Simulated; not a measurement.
## Strain and the gap of CdSiN2 (ordering on wurtzite)

An ordered 4-atom cell of CdSiN2 on the wurtzite lattice (P3m1), relaxed with r2SCAN in a PAW code. It is trigonal, P3m1 (No. 156); conventional cell a = 3.117 Å, c = 5.745 Å, 12.09 Å³ an atom. Cd has 4 N at 2.15–2.29 Å; Si has 4 N at 1.62–1.91 Å; N has 3 Si at 1.91 Å and 1 Cd at 2.29 Å; N has 1 Si at 1.62 Å and 3 Cd at 2.15 Å.

The axes x, y and z are those of this cell:
```xyz
4
Lattice="3.1173 0.0000 0.0000 -1.5587 2.6997 0.0000 0.0000 0.0000 5.7446" Properties=species:S:1:pos:R:3 pbc="T T T"
Cd    0.0000    1.7998    0.0616
Si    1.5587    0.8999    3.0079
N     0.0000    1.7998    2.3549
N     1.5587    0.8999    4.6286
```

Unstrained: With HSE06 the gap is 0.640 eV and direct, at Γ. Meshes: HSE06 6×6×4. Strains are changes of length per length, and xy shears are angles. After each strain the atoms were relaxed again with r2SCAN within the symmetry that the strain leaves, so tilts or polar shifts that break it weren't tested; points keep the names that they have in the unstrained zone. These are computed values for a spin-unpolarised cell that may be hypothetical; none is a measurement.

Changes of the least gap in eV (an overlap counts as a negative gap):
```
                                                      strain  volume change (%)  space group   HSE06
                                     uniaxial +1.5 % along z               +1.5         P3m1  -0.168
                 xy shear, engineering strain (angle) +1.5 %                0.0           P1  -0.028
                                     uniaxial -1.5 % along x               -1.5           Cm  -0.020
epitaxial +5.0 % in the xy plane, free normal strain -2.12 %               +7.9         P3m1  -0.139
```

Uniaxial +1.5 % along z, other directions held. HSE06: the gap goes from 0.640 to 0.472 eV (-0.168 eV).

Xy shear, engineering strain (angle) +1.5 %. HSE06: the gap goes from 0.640 to 0.612 eV (-0.028 eV).

Uniaxial -1.5 % along x, other directions held. HSE06: the gap goes from 0.640 to 0.620 eV (-0.020 eV).

Epitaxial +5.0 % in the xy plane, free normal strain -2.12 %. HSE06: the gap goes from 0.640 to 0.501 eV (-0.139 eV).

The runs are scalar-relativistic, without spin-orbit coupling.

The meshes of the hybrids are coarse, so their gaps aren't converged to the digits shown.

Run times: 5 timed runs behind this (HSE06 single point; inputs of 4 atoms) took 43 to 73 s of wall time each (median 52 s), on 2 threads (processor not recorded). Launch command: `dft run input.yaml --threads 2 --pin off --max-ram 2211MiB --backend cpu --events-out ev --progress --plain --runs-dir out`. The program was a development build.
